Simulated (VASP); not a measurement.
HgO:

```
Hg O
1.0
     3.38139    0.00000    0.00000
     0.00000    3.38139    0.00000
     0.00000    0.00000    3.38139
Hg O
1 1
Direct
  0.50000 0.50000 0.50000
  0.00000 0.00000 0.00000
```

The cell was built by a generator and needn't be a form met in nature.

```yaml
Program: VASP 6.6.1
Task: relaxation of cell and atoms
Functional: PBE
Potentials_or_basis: VASP PAW PBE potentials, release 64 (Hg, O)
Cutoff: 600 eV
k_mesh: 8 × 8 × 8
Occupations: gaussian, width 0.05 eV
Spin: no spin polarisation
```

At the start: pressure -16.1 GPa; volume 19.33 Å³/atom.

Where does the relaxation end?

Over 6 steps the energy falls by 396.1 meV/atom and the volume is 13.88 Å³/atom (-28.2 %); space group Pm-3m (No. 221, to 0.05 Å).

Step by step:
```csv
step,energy change (eV),largest force (eV/Å),pressure (GPa),volume (Å³)
1,0.0000,0.0000,-16.07,38.66
2,-0.7784,0.0000,-4.04,28.80
3,-0.7921,0.0000,-0.13,27.79
4,-0.7918,0.0000,0.73,27.59
5,-0.7920,0.0000,-0.40,27.85
6,-0.7921,0.0000,0.01,27.75
```

Final structure:
```
CELL_PARAMETERS angstrom
3.02768 0.00000 0.00000
0.00000 3.02768 0.00000
0.00000 0.00000 3.02768
ATOMIC_POSITIONS crystal
Hg 0.50000 0.50000 0.50000
O 0.00000 0.00000 0.00000
```

Caveat: the volume moved by over 15 % at a fixed basis, so the end points are rough.

Time and hardware: the PBE cell relaxation behind this (2 atoms in its input) took 44 s (wall time) on one MPI rank of Intel Xeon Platinum 8488C (Sapphire Rapids). The command was `mpirun -np 1 vasp_std > vasp.out`. The host was shared with other jobs.
